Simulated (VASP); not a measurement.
Set up this calculation in VASP 6.6.1, as the native input.

```
Task                   : single point
Functional             : PBE
Potentials or basis    : VASP PAW PBE potentials, release 64 (Ge_d, S)
Cutoff                 : 520 eV
k mesh                 : 6 × 6 × 6
Occupations            : fermi-dirac, width 0.02 eV
Spin                   : no spin polarisation
Dipole correction      : no
Further INCAR settings : ALGO = Fast; EDIFF = 1e-07; NBANDS = 17
```

The structure of GeS lies in POSCAR:

```
GeS
1.0
    3.3344306435      0.0000000000      0.0000000000
    0.0000000000      3.3344306435      0.0000000000
    0.0000000000      0.0000000000      3.3344306435
Ge S
1 1
Direct
    0.0000000000      0.0000000000      0.0000000000
    0.5000000000      0.5000000000      0.5000000000
```

The cell was built by a generator and needn't be a form met in nature.

The input as run:

INCAR

```
SYSTEM = GeS
PREC = Accurate
ENCUT = 520
EDIFF = 1E-7
ISMEAR = -1
SIGMA = 0.02
LREAL = .FALSE.
LASPH = .TRUE.
NELM = 100
ALGO = Fast
ISIF = 2
LWAVE = .FALSE.
LCHARG = .FALSE.
GGA = PE
NBANDS = 17
```

KPOINTS

```
Automatic mesh
0
G
  6 6 6
  0 0 0
```

Potentials or basis: VASP PAW PBE potentials, release 64 (Ge_d, S).

Launch:

```console
$ cat potpaw_PBE.64/Ge_d/POTCAR potpaw_PBE.64/S/POTCAR > POTCAR
$ mpirun -np 1 vasp_std > vasp.out
```

It gave:

```
Pressure               : 0.4 GPa
Band gap on the k mesh : none (metal or under the smearing width)
```

Wall time 10 s on 1 thread of Intel(R) Xeon(R) Platinum 8488C (Sapphire Rapids) (shared host), peak memory 0.15 GiB.
